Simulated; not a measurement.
# Which starts lead to the lowest MnSi cell?

All numbers below come from DFT PBE, scalar-relativistic, plane waves, PAW. Each cell gets a short relaxation within its symmetry: 420 eV, a coarse mesh through Γ, smearing of 0.2 eV, at most 16 steps to 0.08 eV/Å and 0.8 GPa. Magnetic atoms start with parallel moments. Energies are free energies per atom, good to about 0.1 eV/atom between metallic cells, end volumes are rough, and groups of ends are read at 0.1 Å.

The candidates are structure types from databases with the species swapped, cells proposed by chemical analogy and random cells on Wyckoff sites, with guessed sizes. Not shown: 1 further candidate, unfinished, in doubt or set aside.

```csv
#,made from,sites,V start (Å³/atom)
1,random sites (Fd-3m),Mn 8a; Si 8b,14.6
2,SiC cell (F-43m),Mn 4d; Si 4a,11.4
3,NiTe cell (P6_3/mmc),Mn 2a; Si 2c,11.4
4,random sites (P6/mmm),Mn 1a; Si 1b,14.6
5,proposed by analogy (Cmcm),Mn 4c; Si 4c,12.5
6,random sites (Pm-3m),Mn 1a; Si 1b,14.7
7,NbH cell (I4/mmm),Mn 2a; Si 2b,12.0
8,proposed by analogy (P6_3/mmc),Mn 2a; Si 2c,12.5
9,TmHg cell (Pm-3m),Mn 1b; Si 1a,13.2
10,random sites (Fm-3m),Mn 4b; Si 4a,15.7
11,random sites (P4/mmm),Mn 1d; Si 1a,16.1
12,NbW cell (Cmmm),Mn 2a; Si 2c,14.2
13,HPd cell (Fm-3m),Mn 4a; Si 4b,11.4
14,proposed by analogy (Pm-3m),Mn 1a; Si 1b,12.1
15,AgI cell (P4/nmm),Mn 2c; Si 2a,13.4
16,proposed by analogy (Pnma),Mn 4c; Si 4c,12.5
17,proposed by analogy (Pnma),Mn 4c; Si 4c,12.5
18,random sites (P6/mmm),Mn 1b; Si 1a,16.1
19,proposed by analogy (P2_13),Mn 4a; Si 4a,12.2
20,TcIr cell (P-6m2),Mn 1a; Si 1d,12.7
21,MgSn cell (P-6m2),Mn 1f; Si 1a,15.1
22,random sites (F-43m),Mn 4b; Si 4d,16.3
```

Problem. Rank the ends, and say which starts fall together.

Solution. The lowest end has space group P2_13 (No. 198) and 11.5 Å³/atom; only candidate 19 reaches it. The lowest start before relaxing, candidate 19, is that one.

| # | E start (eV/atom) | E end (eV/atom) | end group | V end (Å³/atom) | finished | same end as |
| --- | --- | --- | --- | --- | --- | --- |
| 19 | 0.02 | 0.00 | P2_13 | 11.5 | yes | - |
| 15 | 1.08 | 0.11 | Pm-3m | 10.9 | yes | - |
| 14 | 0.19 | 0.13 | Pm-3m | 11.0 | yes | 15 |
| 9 | 0.35 | 0.13 | Pm-3m | 11.0 | yes | 15 |
| 6 | 0.60 | 0.13 | Pm-3m | 10.9 | yes | 15 |
| 17 | 0.27 | 0.15 | Pnma | 12.2 | yes | - |
| 5 | 0.87 | 0.16 | Cmcm | 11.6 | yes | - |
| 21 | 0.47 | 0.17 | P-6m2 | 11.7 | yes | - |
| 20 | 0.40 | 0.17 | P-6m2 | 11.6 | yes | 21 |
| 16 | 0.70 | 0.17 | Pnma | 11.6 | yes | - |
| 8 | 0.54 | 0.19 | P6_3/mmc | 11.6 | stopped early | - |
| 11 | 0.67 | 0.22 | P4/mmm | 11.5 | yes | - |
| 12 | 0.60 | 0.22 | Cmmm | 11.7 | yes | - |
| 3 | 0.71 | 0.35 | P6_3/mmc | 13.7 | yes | - |
| 1 | 0.72 | 0.49 | Fd-3m | 11.8 | yes | - |
| 7 | 0.96 | 0.60 | Fm-3m | 14.2 | yes | - |
| 13 | 0.87 | 0.61 | Fm-3m | 14.3 | yes | 7 |
| 10 | 0.64 | 0.61 | Fm-3m | 14.4 | yes | 7 |
| 18 | 1.09 | 1.05 | P6/mmm | 14.5 | yes | - |
| 4 | 1.16 | 1.06 | P6/mmm | 14.2 | yes | 18 |
| 2 | 2.87 | 1.20 | F-43m | 19.8 | yes | - |
| 22 | 1.37 | 1.20 | F-43m | 19.6 | yes | 2 |

Energies count from the lowest end; groups are read at 0.1 Å. Cells stopped early, at the step cap or the time limit, are upper bounds. Ends are matched loosely, so a merged end can be a slightly distorted copy, and ends listed apart can be strained forms of one structure.

Other magnetic orders may lie lower. The runs shown took about 7.6 CPU minutes on Intel(R) Xeon(R) 6975P-C (Granite Rapids), a shared host. Some structure types and database cells were kept out of the candidates from the start, so a known form may be missing.
